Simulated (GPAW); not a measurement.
Write an ASE script for GPAW 26.7.0 that does the following.

```
Task                : relaxation of cell and atoms
Functional          : BLYP
Dispersion          : D4
Potentials or basis : PAW data sets generated in the run's folder for this functional
Cutoff              : 600 eV
Basis               : pw
k mesh              : 8 × 8 × 8
Occupations         : fermi-dirac, width 0.05 eV
Spin                : no spin polarisation
Eigensolver         : davidson
Maxiter             : 150
Optimizer           : BFGS
Fmax                : 0.02 eV/Å
Max steps           : 60
Convergence         : density=1e-05 forces=0.0001
```

Crystal: TiTe.

```
Ti Te
1.0
     0.00000    3.05007    3.05007
     3.05007    0.00000    3.05007
     3.05007    3.05007    0.00000
Ti Te
1 1
Direct
  0.50000 0.50000 0.50000
  0.00000 0.00000 0.00000
```

The cell comes from a database or a generator and needn't be the stable form of this composition.

These files were run (other wordings do the same):

run.py

```python
from ase import Atoms
from ase.calculators.mixing import SumCalculator
from ase.filters import FrechetCellFilter
from ase.io import write
from ase.optimize import BFGS
from dftd4.ase import DFTD4
from gpaw import GPAW, PW, setup_paths

setup_paths.insert(0, '.')

atoms = Atoms(['Ti', 'Te'],
              cell=[[0.0, 3.05006681, 3.05006681],
                    [3.05006681, 0.0, 3.05006681],
                    [3.05006681, 3.05006681, 0.0]],
              scaled_positions=[[0.5, 0.5, 0.5],
                                [0.0, 0.0, 0.0]],
              pbc=True)

calc = GPAW(mode=PW(600),
            xc='BLYP',
            kpts={'size': (8, 8, 8), 'gamma': True},
            occupations={'name': 'fermi-dirac', 'width': 0.05},
            nbands=19,
            convergence={'density': 1e-05, 'forces': 0.0001},
            eigensolver='davidson',
            maxiter=150,
            txt='gpaw.txt')
atoms.calc = SumCalculator([calc, DFTD4(method='blyp')])
opt = BFGS(FrechetCellFilter(atoms), trajectory='relax.traj', logfile='-')
done = opt.run(fmax=0.02, steps=60)
calc.write('gs.gpw')
write('result.traj', atoms)
print('Converged:', done)
print('Cell:', atoms.cell.cellpar().round(4))
print('Volume:', round(atoms.get_volume(), 4))
print(atoms.get_scaled_positions().round(5))
```

Potentials or basis: PAW data sets generated in the run's folder for this functional, pw.

Launch:

```bash
$ gpaw-setup -f BLYP Te Ti
$ OMP_NUM_THREADS=1 python run.py
```

It gave:

```json
{
 "Relaxed volume": "22.40 Å³/atom",
 "Relaxed cell": "a = 3.986 Å, b = 3.986 Å, c = 3.986 Å, α = 60.00°, β = 60.00°, γ = 60.00°",
 "Space group after relaxing (to 0.05 Å)": "Fm-3m (No. 225)",
 "Energy gained by relaxing": "228.0 meV/atom",
 "Ionic steps": "6",
 "Pressure after relaxing": "0.0 GPa",
 "Band gap on the k mesh": "none (metal or under the smearing width)",
 "Dispersion energy per atom": "-0.757 eV"
}
```

Caveat: the real-space grid changes only in steps as the cell moves; the volume moved by over 15 % at a fixed basis, so the end points are rough; pairwise dispersion overbinds metals, which lowers pressure and volume.

Run time: 2.3 min on 1 thread of Intel(R) Xeon(R) Platinum 8488C (Sapphire Rapids), with other jobs on the host, peak memory 0.33 GiB.
